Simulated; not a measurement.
**Two states of NiSbS**

```xyz
12
Lattice="5.9159 -0.0123 -0.0091 -0.0123 5.9277 -0.0097 -0.0091 -0.0097 5.9103" Properties=species:S:1:pos:R:3 pbc="T T T"
Ni    5.8628    5.8470   -0.0025
Ni    3.1222    0.1391    2.7750
Ni    2.8404    3.0852    0.1884
Ni    0.1144    2.7903    3.0784
S     2.2563    2.3308    2.4537
Sb    0.5715    3.6246    5.3051
S     5.2036    0.5407    3.7234
S     3.6144    5.2393    0.5016
Sb    3.6934    3.6188    3.5373
S     5.2299    1.9340    0.8610
Sb    0.6653    5.3193    2.0493
Sb    2.2831    0.8174    5.3541
```

Level: r2SCAN; 500 eV; 3×3×3 (shifted by 0, 0, 0.5 steps) mesh; fermi-dirac occupations (width 0.1 eV); the program, fixed geometry.

State A: no moments (no spin polarisation). State B: Ni2 down (collinear spin).

Problem. Compare the two self-consistent states.

Solution. State B is lower by 1.1 meV an atom at zero smearing. So small a gap isn't resolved on this mesh where a state is a metal.

| state | free energy (meV/atom) | largest moment in a small sphere (μB) | net moment (μB/cell) | gap on mesh (eV) | pressure (GPa) | largest force (eV/Å) |
| --- | --- | --- | --- | --- | --- | --- |
| A | 0.7 | 0.00 | 0.00 | metal | 7.4 | 4.23 |
| B | 0.0 | 0.50 | 0.96 | metal | 7.7 | 4.20 |

Origin: a cell with a point defect, so it need not be a known compound. Caveats: semilocal functionals often miss the gap of such magnets; the k mesh is coarse if the cell is a metal; atoms or cell far from equilibrium; no spin polarisation, so a magnetic state may lie lower.

Of two timed runs behind this (inputs of 12 atoms), the shorter took 2.4 min of wall time and the longer 7 min, on 2 threads (processor not recorded). The program was a development build.
